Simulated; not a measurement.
# A substitution in LaSe

Level of theory: DFT, PBEsol, scalar-relativistic, spin polarisation where moments were expected; plane waves to 420 eV with PAW datasets, Gaussian smearing of 0.05 eV.

LaSe was relaxed to zero pressure in the rocksalt structure.

Symmetry: Fm-3m, No. 225, cubic system. The conventional cell has a = 6.020 Å, b = 6.020 Å, c = 6.020 Å, α = 90.00°, β = 90.00°, γ = 90.00°. Around La (site symmetry m-3m) lie 6 Se at 3.01 Å. Around Se (site symmetry m-3m) lie 6 La at 3.01 Å. Neighbours are those within 15 % of a site's shortest distance, so a longer bond may be listed from one end only.

Results for LaSe: a (Å) 6.020, V (Å³/atom) 27.26, shortest unlike bond (Å) 3.01, gap (eV) metal, B0 (GPa) 77, E_f (eV/atom) -2.03.

Q: All Se is replaced by Te and the cell relaxed again in the same space group. What comes out?

A: LaTe: a (Å) 6.392, V (Å³/atom) 32.64, shortest unlike bond (Å) 3.20, gap (eV) metal, B0 (GPa) 62, E_f (eV/atom) -1.60.

The volume changes by +19.7 %, or +6.2 % in mean length, and the shortest unlike bond by 0.19 Å. The bulk modulus goes from 77.3 to 61.8 GPa, as V^−1.2: with like bonding the larger cell is the softer. The formation energy moves by 0.43 eV/atom, so LaSe is the more strongly bound against its own elements. That goes with its larger difference in electronegativity (Pauling: Se 2.55, Te 2.10, La 1.10).

Spin–orbit coupling is left out, which matters for the heaviest elements here. The PAW datasets are PBE ones. E_f is the formation energy from the elements run alike, at 0 K, without zero-point energy or dispersion between the molecules, chains or layers of the solid elements; it is good to about 0.01 eV/atom as a calculation.

All runs used the PAW datasets of the set soft_2.

Cost: 10 of the runs behind this (PBEsol single point; inputs of 2 atoms) took 1.5 to 5.3 s of wall time each (median 1.6 s), on 4 threads of Arm Neoverse N1 (where recorded). Launch command of the longest: `dft run input.yaml --threads 4 --pin off --max-ram 4096MiB --backend cpu --events-out ev --progress --plain --runs-dir out`. Some hosts were shared with other jobs. The program was a development build.
